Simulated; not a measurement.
Notes on Ca15S16

```
Ca S
1.0
    -5.69750    5.69750    5.69750
     5.69750   -5.69750    5.69750
     5.69750    5.69750   -5.69750
Ca S
15 16
Cartesian
  5.6975 2.8488 -2.8488
  5.6975 0.0000 0.0000
  5.6975 -2.8488 2.8488
  2.8488 5.6975 -2.8488
  2.8488 2.8488 0.0000
  2.8488 0.0000 2.8488
  2.8488 -2.8488 5.6975
  0.0000 5.6975 0.0000
  0.0000 2.8488 2.8488
  0.0000 0.0000 5.6975
  5.6975 2.8488 2.8488
  -2.8488 5.6975 2.8488
  -2.8488 2.8488 5.6975
  2.8488 5.6975 2.8488
  2.8488 2.8488 5.6975
  2.8488 2.8488 2.8488
  2.8488 0.0000 5.6975
  -2.8488 2.8488 2.8488
  2.8488 5.6975 0.0000
  0.0000 2.8488 5.6975
  0.0000 0.0000 8.5293
  0.0000 8.5293 0.0000
  0.0000 5.6975 2.8488
  2.8488 -2.8488 2.8488
  8.5293 0.0000 0.0000
  2.8488 2.8488 -2.8488
  2.8657 0.0000 0.0000
  5.6975 2.8488 0.0000
  5.6975 0.0000 2.8488
  0.0000 2.8657 0.0000
  0.0000 0.0000 2.8657
```

The numbers come from plane-wave PAW DFT: PBE, collinear spin, 420 eV, 3×3×3 (shifted by 0.5, 0.5, 0.5 steps) k points, fermi-dirac occupations (width 0.1 eV). Nothing was relaxed.

The state carries no moments; the state need not be the lowest.

Task: Describe some of the short contacts.

Result: Ca–S at 2.83 Å: least valence density 0.19 e/Å³ and ELF 0.12 there. Both are smooth PAW fields, read partly inside the augmentation spheres.

Task: What does the stress say?

Result: The pressure is 0.1 GPa (compression positive), so with the atoms held at these fractions the cell is close to zero pressure.

Task: What is the formation energy?

Result: -2.00 eV an atom against the elements' usual phases (free molecules for gases, crystals otherwise, with no correction for O₂ or N₂), so it is bound against them; other compounds may still compete. Relaxing would lower it.

Task: Which atom feels the largest force, and which way?

Result: The largest is on Ca3 (and as large on other atoms): 0.31 eV/Å, components (0.00, -0.22, 0.22). It makes 135° with the line to a nearest neighbour, S20 at 2.85 Å, pointing away from it.

Task: Give the Bader charges.

Result: Bader charges in e: Ca +1.47, S -1.44 to -1.28. In the mean Ca gives up most and S takes most.

Task: What happens at the Fermi level?

Result: It is a metal, with about 11 states/eV a cell as the mean within 0.25 eV of the Fermi level, mostly S p (96 %).

Origin: a cell with a point defect, so it need not be a known compound.

The run behind this (31 atoms in its input) took 54 s of wall time on 4 threads (processor not recorded). The program was a development build.
